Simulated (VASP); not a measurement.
# GeH (P-3m1) in VASP: a series of runs

Runs on GeH. Level: r2SCAN. Tasks: single point.

Program: VASP 6.6.1. These are calculated values, not measurements. Logs are shortened: lines on timing, memory, paths and dates and some standing lists are left out, and cuts for length are marked.

## 1. The structure

It takes space group P-3m1 (No. 164, trigonal). Conventional cell: a = 3.948 Å, b = 3.948 Å, c = 5.566 Å, α = 90.00°, β = 90.00°, γ = 120.00°. Ge (site symmetry 3m) has 1 H at 1.46 Å as nearest neighbours. Around H (site symmetry 3m) lie 1 Ge at 1.46 Å.

The cell was built by a generator and needn't be a form met in nature.

## 2. Single point, r2SCAN

Input file POSCAR:

```
GeH
1.0
    3.9475680000      0.0000000000      0.0000000000
   -1.9737840000      3.4186970000      0.0000000000
    0.0000000000      0.0000000000      5.5657620000
Ge H
2 2
Direct
    0.3333000000      0.6667000000      0.0750000000
    0.6667000000      0.3333000000      0.9250000000
    0.3333000000      0.6667000000      0.3379630000
    0.6667000000      0.3333000000      0.6620370000
```

Input file INCAR.step1:

```
  PREC = Accurate
  ENCUT = 520
  ISMEAR = 0
  SIGMA = 0.1466
  LREAL = False
  LASPH = True
  NELM = 80
  NBANDS = 23
  GGA = PE
  ALGO = Normal
  EDIFF = 1E-4
  LWAVE = True
  LCHARG = False
```

Input file INCAR.step2:

```
  PREC = Accurate
  ENCUT = 520
  EDIFF = 1E-6
  ISMEAR = 0
  SIGMA = 0.1466
  LREAL = False
  LASPH = True
  NELM = 80
  ALGO = Normal
  ISIF = 2
  LWAVE = False
  LCHARG = False
  METAGGA = R2SCAN
  LMIXTAU = True
  NBANDS = 23
  ISTART = 1
```

Input file KPOINTS:

```
Automatic mesh
0
Gamma
  5 5 3
```

Potentials or basis: VASP PAW PBE potentials, release 64 (Ge_d, H).

The run is started by

```bash
> cat potpaw_PBE.64/Ge_d/POTCAR potpaw_PBE.64/H/POTCAR > POTCAR
> cp INCAR.step1 INCAR
> mpirun -np 1 vasp_std > vasp.out
> cp INCAR.step2 INCAR
> mpirun -np 1 vasp_std > vasp.out
```

OUTCAR:

```text
PREC = Accurate
   ENCUT = 520
   EDIFF = 1E-6
   ISMEAR = 0
   LREAL = False
   LASPH = True
   NELM = 80
   ISIF = 2
   METAGGA = R2SCAN
   ISTART = 1

 ion  position               nearest neighbor table
   1  0.333  0.667  0.075-   3 1.46   2 2.43   2 2.43   2 2.43
   2  0.667  0.333  0.925-   4 1.46   1 2.43   1 2.43   1 2.43
   3  0.333  0.667  0.338-   1 1.46
   4  0.667  0.333  0.662-   2 1.46

  LATTYP: Found a hexagonal cell.
 ALAT       =     3.9475680000
 C/A-ratio  =     1.4099217544

  Lattice vectors:

 A1 = (   3.9475680000,   0.0000000000,   0.0000000000)
 A2 = (  -1.9737840000,   3.4186970000,   0.0000000000)
 A3 = (   0.0000000000,   0.0000000000,   5.5657620000)

Analysis of symmetry for initial positions (statically):
=====================================================================
 Subroutine PRICEL returns:
 Original cell was already a primitive cell.

 Routine SETGRP: Setting up the symmetry group for a
 hexagonal supercell.

 Subroutine GETGRP returns: Found  4 space group operations
 (whereof  4 operations were pure point group operations)
 out of a pool of 24 trial point group operations.

The static configuration has the point symmetry C_2h.

Analysis of symmetry for dynamics (positions and initial velocities):
=====================================================================
 Subroutine PRICEL returns:
 Original cell was already a primitive cell.

 Routine SETGRP: Setting up the symmetry group for a
 hexagonal supercell.

 Subroutine GETGRP returns: Found  4 space group operations
 (whereof  4 operations were pure point group operations)
 out of a pool of 24 trial point group operations.

The dynamic configuration has the point symmetry C_2h.

 Subroutine INISYM returns: Found  4 space group operations
 (whereof  4 operations are pure point group operations),
 and found     1 'primitive' translations

----------------------------------------------------------------------------------------

                                     Primitive cell

  volume of cell :      75.1130

  direct lattice vectors                    reciprocal lattice vectors
     3.947568000  0.000000000  0.000000000     0.253320525  0.146254553  0.000000000
    -1.973784000  3.418697000  0.000000000     0.000000000  0.292509105  0.000000000
     0.000000000  0.000000000  5.565762000     0.000000000  0.000000000  0.179669918

  length of vectors
     3.947568000  3.947570450  5.565762000     0.292509287  0.292509105  0.179669918

  position of ions in fractional coordinates (direct lattice)
     0.333300000  0.666700000  0.075000000
     0.666700000  0.333300000  0.925000000
     0.333300000  0.666700000  0.337963000
     0.666700000  0.333300000  0.662037000

  ion indices of the primitive-cell ions
   primitive index   ion index
                 1           1
                 2           2
                 3           3
                 4           4

----------------------------------------------------------------------------------------

 KPOINTS: Automatic mesh

Automatic generation of k-mesh.
 Grid dimensions read from file:
 generate k-points for:    5    5    3

 Generating k-lattice:

  Cartesian coordinates                     Fractional coordinates (reciprocal lattice)
     0.050664105  0.029250911  0.000000000     0.200000000 -0.000000000  0.000000000
     0.000000000  0.058501821  0.000000000     0.000000000  0.200000000  0.000000000
     0.000000000  0.000000000  0.059889973     0.000000000  0.000000000  0.333333333

  Length of vectors
     0.058501857  0.058501821  0.059889973

  Shift w.r.t. Gamma in fractional coordinates (k-lattice)
     0.000000000  0.000000000  0.000000000

 Subroutine IBZKPT returns following result:
 ===========================================

 Found     24 irreducible k-points:

 Following reciprocal coordinates:
            Coordinates               Weight
  0.000000  0.000000  0.000000      1.000000
  0.200000  0.000000  0.000000      4.000000
 -0.200000  0.200000  0.000000      2.000000
  0.400000  0.000000  0.000000      4.000000
 -0.400000  0.400000  0.000000      2.000000
  0.200000  0.200000  0.000000      2.000000
[... 16 lines left out ...]
  0.400000  0.400000  0.333333      4.000000
 -0.400000 -0.200000  0.333333      4.000000
   k-points           NKPTS =     24   k-points in BZ     NKDIM =     24   number of bands    NBANDS=     23
   number of dos      NEDOS =    301   number of ions     NIONS =      4
   total plane-waves  NPLWV =  37800
   dimension x,y,z NGX =    30 NGY =   30 NGZ =   42
   dimension x,y,z NGXF=    60 NGYF=   60 NGZF=   84
   ions per type =               2   2
   NGX,Y,Z   is equivalent  to a cutoff of  12.63, 12.63, 12.55 a.u.
   NGXF,Y,Z  is equivalent  to a cutoff of  25.27, 25.27, 25.09 a.u.
 SYSTEM =  unknown system
   PREC   = accura    normal or accurate (medium, high low for compatibility)
   ISTART =      1    job   : 0-new  1-cont  2-samecut
   ICHARG =      0    charge: 1-file 2-atom 10-const
   ISPIN  =      1    spin polarized calculation?
   LNONCOLLINEAR =      F non collinear calculations
   LSORBIT =      F    spin-orbit coupling
   LASPH  =      T    aspherical Exc in radial PAW
   ENCUT  =  520.0 eV  38.22 Ry    6.18 a.u.   7.34  7.34 10.35*2*pi/ulx,y,z
   NELM   =     80;   NELMIN=  2; NELMDL=  0     # of ELM steps
   EDIFF  = 0.1E-05   stopping-criterion for ELM
   LREAL  =      F    real-space projection
   EDIFFG = 0.1E-04   stopping-criterion for IOM
   NSW    =      0    number of steps for IOM
   IBRION =     -1    ionic relax: 0-MD 1-quasi-New 2-CG
   NFREE  =      0    steps in history (QN), initial steepest desc. (CG)
   ISIF   =      2    stress and relaxation
   ISYM   =      2    0-nonsym 1-usesym 2-fastsym
   POTIM  = 0.5000    time-step for ionic-motion
   TEBEG  =    0.0;   TEEND  =   0.0 temperature during run
   PSTRESS=    0.0 pullay stress
   NELECT =      30.0000    total number of electrons
   NUPDOWN=      -1.0000    fix difference up-down
   EMIN   =  10.00;   EMAX   =-10.00  energy-range for DOS
   EFERMI =   0.00;   METHOD = LEGACY
   ISMEAR =     0;   SIGMA  =   0.15  broadening in eV -4-tet -1-fermi 0-gaus
   EFERMI_NEDOS =   21; number of points for ismear=-14 and -15
   IALGO  =     38    algorithm
   IMIX   =      4    mixing-type and parameters
     AMIX     =   0.40;   BMIX     =  1.00
     AMIX_MAG =   1.60;   BMIX_MAG =  1.00
  volume/ion in A,a.u.               =      18.78       126.72
  Fermi-wavevector in a.u.,A,eV,Ry     =   1.205620  2.278291 19.776321  1.453519
  Thomas-Fermi vector in A             =   2.341311
   LORBIT       =      0    0 simple, 1 ext, 2 COOP (PROOUT), +10 PAW based schemes
   METAGGA = R2SCAN    functional components
   LHFCALC =     F    Hartree Fock is set to
   AEXX    =    0.0000 exact exchange contribution
   IVDW    =     0    specifies the selected vdW correction
   LEPSILON=     F    determine dielectric tensor
   LRPA    =     F    only Hartree local field effects (RPA)
 non-spin polarized calculation
 Gauss-broadening in eV      SIGMA  =   0.15
  energy-cutoff  :      520.00
  volume of cell :       75.11
 maximum number of plane-waves:      2049
 NGX is ok and might be reduce to    30
   NGX = 15   NGY = 15   NGZ = 21

 number of electron      30.0000023 magnetization

 Free energy of the ion-electron system (eV)
  ---------------------------------------------------
  ext. energy  EPLUGINS =         0.00000000
  ---------------------------------------------------
  free energy    TOTEN  =       -34.08208920 eV

  energy without entropy =      -34.08208920  energy(sigma->0) =      -34.08208920

 E-fermi :   1.9282     XC(G=0):  -8.4465

 val. band max:        1.1990074578   @ k =   0.0000   0.0000   0.3333
 cond. band min:       2.9601722136   @ k =   0.0000   0.0000   0.3333
 fundamental gap:      1.7611647558
 Fermi energy:         1.9282368783

 k-point     1 :       0.0000    0.0000    0.0000
  band No.  band energies     occupation
      1     -23.7318      2.00000
      2     -23.7316      2.00000
      3     -23.6470      2.00000
      4     -23.6470      2.00000
      5     -23.6331      2.00000
      6     -23.6234      2.00000
[... 15 lines left out ...]
     22      11.9227      0.00000
     23      11.9246      0.00000

 k-point     2 :       0.2000    0.0000    0.0000
  band No.  band energies     occupation
      1     -23.7423      2.00000
      2     -23.7378      2.00000
      3     -23.6576      2.00000
      4     -23.6293      2.00000
      5     -23.6198      2.00000
      6     -23.5913      2.00000
[... 15 lines left out ...]
     22      11.3681      0.00000
     23      12.2130      0.00000

 k-point     3 :      -0.2000    0.2000    0.0000
  band No.  band energies     occupation
      1     -23.7425      2.00000
      2     -23.7376      2.00000
      3     -23.6575      2.00000
      4     -23.6294      2.00000
      5     -23.6198      2.00000
      6     -23.5913      2.00000
[... 15 lines left out ...]
     22      11.3675      0.00000
     23      12.2117      0.00000

 k-point     4 :       0.4000    0.0000    0.0000
  band No.  band energies     occupation
      1     -23.7512      2.00000
      2     -23.7279      2.00000
      3     -23.6814      2.00000
      4     -23.6423      2.00000
      5     -23.5796      2.00000
      6     -23.5189      2.00000
[... 15 lines left out ...]
     22      11.8964      0.00000
     23      12.0504      0.00000

 k-point     5 :      -0.4000    0.4000    0.0000
  band No.  band energies     occupation
      1     -23.7513      2.00000
      2     -23.7276      2.00000
      3     -23.6814      2.00000
      4     -23.6423      2.00000
      5     -23.5797      2.00000
      6     -23.5190      2.00000
[... 434 lines left out ...]
 k-point    22 :       0.4000    0.2000    0.3333
  band No.  band energies     occupation
      1     -23.7703      2.00000
      2     -23.7091      2.00000
      3     -23.6934      2.00000
      4     -23.6076      2.00000
      5     -23.5653      2.00000
      6     -23.5215      2.00000
[... 15 lines left out ...]
     22      10.9305      0.00000
     23      11.2839      0.00000

 k-point    23 :       0.4000    0.4000    0.3333
  band No.  band energies     occupation
      1     -23.7703      2.00000
      2     -23.7090      2.00000
      3     -23.6935      2.00000
      4     -23.6075      2.00000
      5     -23.5654      2.00000
      6     -23.5215      2.00000
[... 15 lines left out ...]
     22      10.9310      0.00000
     23      11.2855      0.00000

 k-point    24 :      -0.4000   -0.2000    0.3333
  band No.  band energies     occupation
      1     -23.7703      2.00000
      2     -23.7091      2.00000
      3     -23.6934      2.00000
      4     -23.6076      2.00000
      5     -23.5653      2.00000
      6     -23.5215      2.00000
[... 15 lines left out ...]
     22      10.9315      0.00000
     23      11.2838      0.00000

------------------------ aborting loop because EDIFF is reached ----------------------------------------

  FORCE on cell =-STRESS in cart. coord.  units (eV):
  Direction    XX          YY          ZZ          XY          YZ          ZX
  --------------------------------------------------------------------------------------
  -------------------------------------------------------------------------------------
  Total        0.4901090      0.4940508      3.1975135      0.0034130     -0.0023209      0.0040201
  in kB       10.4541413     10.5382220     68.2037268      0.0728010     -0.0495063      0.0857496
  external PRESSURE =      29.7320300 kB  Pullay stress =       0.0000000 kB

 VOLUME and BASIS-vectors are now :
 -----------------------------------------------------------------------------
  energy-cutoff  :      520.00
  volume of cell :       75.11
      direct lattice vectors                 reciprocal lattice vectors
     3.947568000  0.000000000  0.000000000     0.253320525  0.146254553  0.000000000
    -1.973784000  3.418697000  0.000000000     0.000000000  0.292509105  0.000000000
     0.000000000  0.000000000  5.565762000     0.000000000  0.000000000  0.179669918

 POSITION                                       TOTAL-FORCE (eV/Angst)
 -----------------------------------------------------------------------------------
     -0.00020      2.27925      0.41743         0.004755     -0.002745     -1.806898
      1.97398      1.13945      5.14833        -0.004755      0.002745      1.806898
     -0.00020      2.27925      1.88102         0.000062     -0.000036      1.282040
      1.97398      1.13945      3.68474        -0.000062      0.000036     -1.282040
 -----------------------------------------------------------------------------------
    total drift:                               -0.000000      0.000000      0.000000

  FREE ENERGIE OF THE ION-ELECTRON SYSTEM (eV)
  ---------------------------------------------------
  free  energy   TOTEN  =       -34.0820891989 eV

  energy  without entropy=      -34.0820891989  energy(sigma->0) =      -34.08208920
```

It took 2.9 min on 1 thread of AMD EPYC 7R13 (Zen 3), shared host; peak memory 0.16 GiB.

Results:

- Free energy: -34.0821 eV
- Pressure: 3.0 GPa
- Largest force: 1.807 eV/Å
- Band gap on the k mesh: 1.76 eV, direct

Forces on the atoms (eV/Å):
```
Ge   0.005 -0.003 -1.807
Ge  -0.005  0.003  1.807
H    0.000  0.000  1.282
H    0.000  0.000 -1.282
```

Caveat: the PAW data sets were made with another functional, which shifts forces and pressure a little; an odd mesh through Γ misses points on the zone boundary, where band edges often lie.

(Part 1 of 2 ends here.)
